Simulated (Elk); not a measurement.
# A metal with nuclear charge 73.58 (Ta–W)

The nuclei carry fractional charges, and the cell as many electrons: an alchemical model of alloying.

Elk 11.2.3 (with local patches), all-electron APW+lo, PBE, scalar-relativistic bands, R·Kmax = 7.5, lmax = 8, energies extrapolated to zero smearing, Fermi–Dirac smearing of 0.082 eV, spheres of 2.47 bohr, meshes bcc 17×17×17, fcc 16×16×16, hcp 16×16×9; all structures at 16.04 Å³/atom, hcp at c/a = 1.62. For eight real non-magnetic metals such differences agreed with a second LAPW code within 2 meV/atom on the same meshes, but the meshes themselves leave up to 10 meV/atom. N(EF) comes from the interpolated density of states. The volume was set, not relaxed.

```
structure  E − E(bcc, no spin) (meV/atom)  N(EF), interpolated DOS (states/eV/atom)
      bcc                             0.0                                      0.49
      fcc                           562.8                                         ?
      hcp                               ?                                      1.26
```

(1) Fill in "N(EF), interpolated DOS (states/eV/atom)" for the row "fcc".

(2) Give the missing entry: row "hcp", column "E − E(bcc, no spin) (meV/atom)".

Answers

(1) 1.15.

(2) 650.0.

Cost: 3 timed runs behind this took 25 to 59 s of wall time each, on one thread of AMD EPYC 7R43 (Zen 3). Launch command: `OMP_NUM_THREADS=1 elk`. The hosts were shared with other jobs, which can slow a run.
